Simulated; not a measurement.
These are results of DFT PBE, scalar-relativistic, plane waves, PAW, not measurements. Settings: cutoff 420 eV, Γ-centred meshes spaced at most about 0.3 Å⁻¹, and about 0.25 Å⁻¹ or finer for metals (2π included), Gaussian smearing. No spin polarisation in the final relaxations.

These are static total energies at zero pressure. All come from trial cells, and lower structures may exist.

**Question.** Order these relaxed structures of LiAlO by energy, lowest first, with the energy over the lowest of them.
A.

```
CELL_PARAMETERS angstrom
3.18718 0.00000 0.00000
-1.59359 2.76018 0.00000
0.00000 0.00000 11.12597
ATOMIC_POSITIONS crystal
Li 0.00000 0.00000 0.00000
Li 0.00000 0.00000 0.50000
Al 0.33333 0.66667 0.75000
Al 0.66667 0.33333 0.25000
O 0.33333 0.66667 0.25000
O 0.66667 0.33333 0.75000
```

B.

```
CELL_PARAMETERS angstrom
3.21305 0.00000 0.00000
-1.60652 2.78258 0.00000
0.00000 0.00000 5.11239
ATOMIC_POSITIONS crystal
Li 0.00000 0.00000 0.00000
Al 0.66667 0.33333 0.50000
O 0.33333 0.66667 0.50000
```

C.

```
CELL_PARAMETERS angstrom
3.11851 0.00000 0.00000
0.00000 3.11851 0.00000
0.00000 0.00000 6.91644
ATOMIC_POSITIONS crystal
Li 0.00000 0.00000 0.00000
Li 0.50000 0.50000 0.00000
Al 0.50000 0.00000 0.66251
Al 0.00000 0.50000 0.33749
O 0.50000 0.00000 0.39252
O 0.00000 0.50000 0.60748
```

D.

```
CELL_PARAMETERS angstrom
3.51070 0.00000 0.00000
0.00000 3.51070 0.00000
0.00000 0.00000 6.60885
ATOMIC_POSITIONS crystal
Li 0.50000 0.00000 0.41289
Li 0.00000 0.50000 0.58711
Al 0.50000 0.00000 0.87080
Al 0.00000 0.50000 0.12920
O 0.00000 0.00000 0.00000
O 0.50000 0.50000 0.00000
```

**Answer.** D (0 meV/atom), C (298 meV/atom), B (355 meV/atom), A (372 meV/atom). Forms: D P4/nmm; C P4/nmm; B P-6m2; A P6_3/mmc. Counting O atoms around Al and Li (those within 1.25 times the shortest such distance or 1.15 times the sum of covalent radii; a plus sign parts nearer from farther groups; the shortest distance is added where it is long for a bond): D has Li 4 from 3.2 Å, Al 4; C has Li 4 from 3.1 Å, Al 1+4; B has Li 6 from 3.2 Å, Al 3; A has Li 6 from 3.3 Å, Al 3.

Weakly bound directions are ill-defined at this level, which has no dispersion term (P6_3/mmc), and this can change margins and order among such cells. Cells relaxed within their symmetry can be saddle points. Some candidate types were left out of the draw beforehand, so a known form may be missing.

Timing: 4 of the runs behind this (PBE cell relaxation; inputs of 3 to 6 atoms) took 15 s to 1.7 min of wall time each, on one thread of Arm Neoverse V2. Launch command: `dft run input.yaml --threads 1 --pin off --max-ram 2560MiB --backend cpu --events-out ev --progress --plain --runs-dir out`. The hosts were shared, and the program was a development build.
